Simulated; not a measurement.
Runs of the program on NiF2. All rows change the cell; the cell of one of them follows. The structure is monoclinic, space group C2/m (No. 12). Conventional cell: a = 5.087 Å, b = 3.119 Å, c = 3.587 Å, α = 90.00°, β = 90.04°, γ = 90.00°. Ni (site symmetry 2/m) is surrounded by 6 F at 1.90 to 2.10 Å. Around F (site symmetry m) lie 3 Ni at 1.90 to 2.10 Å. The cell comes from a database or a generator and needn't be the stable form of this composition.

| level | spin | U | k mesh | cutoff (eV) | hubbard projectors | double counting | gap on the mesh (eV) | pressure (GPa) | moment (μB) | largest force (eV/Å) |
| --- | --- | --- | --- | --- | --- | --- | --- | --- | --- | --- |
| PBE+U | collinear, ferrimagnetic start | Ni d U = 7 eV | 7 × 7 × 3 | 420 | ortho-atomic (the default) | fll (the default) | 4.90 | 21.3 | 0.00 | 1.83 |
| r2SCAN+U | collinear, antiferromagnetic start | Ni d U = 2 eV | 7 × 7 × 5 | 500 | ortho-atomic (the default) | fll (the default) | 4.28 | 12.0 | 0.00 | (a) |
| r2SCAN+U | collinear, ferrimagnetic start | Ni d U = 2 eV | 7 × 7 × 3 | 500 | ortho-atomic (the default) | fll (the default) | 4.43 | 11.9 | 0.00 | 2.05 |
| PBE | collinear, antiferromagnetic start | - | 7 × 7 × 5 | 420 | - | - | (c) | 17.4 | 0.00 | 1.85 |
| r2SCAN+U | collinear, antiferromagnetic start | Ni d U = 7 eV | 7 × 7 × 3 | 500 | ortho-atomic (the default) | fll (the default) | (b) | 14.8 | 0.00 | 2.02 |

Alike in all rows: task single point; potentials or basis built-in PAW; cell another cell of the same crystal, with 6 atoms; smearing gaussian 0.05 eV.

Question: Fill in the values left out.

Answer: (a) 2.06; (b) 5.74; (c) 1.33.

Caveats: odd divisions of the mesh miss points on the zone boundary, where band edges often lie, so the gap on the mesh can be too wide; forces of over 1 eV/Å show positions far from the minimum, so gaps and moduli don't describe the material at rest; the magnetic or orbital state may not be the lowest (some runs); the PAW data sets come from PBE, with cores solved anew for the run's functional, which leaves a small shift of forces and pressure (some runs); so large a pressure means that the cell lies far from this level's equilibrium, or that cutoff or potentials fall short (some runs).

A k mesh can miss the band edges.

Not every run made on this cell is shown here.

Wall-clock times with 6 atoms in the input: PBE single point, 15 s; PBE+U single point, 65 s; r2SCAN+U single point (3 runs), 63 s to 1.8 min each. They ran on 2 threads of Intel Xeon at 2.7 GHz. Launch command: `dft run input.yaml --threads 2 --pin off --max-ram 5632MiB --backend cpu --events-out ev --progress --plain --runs-dir out`. This isn't a like-for-like benchmark. The hosts were shared, so the times are rough. The program was a development build.
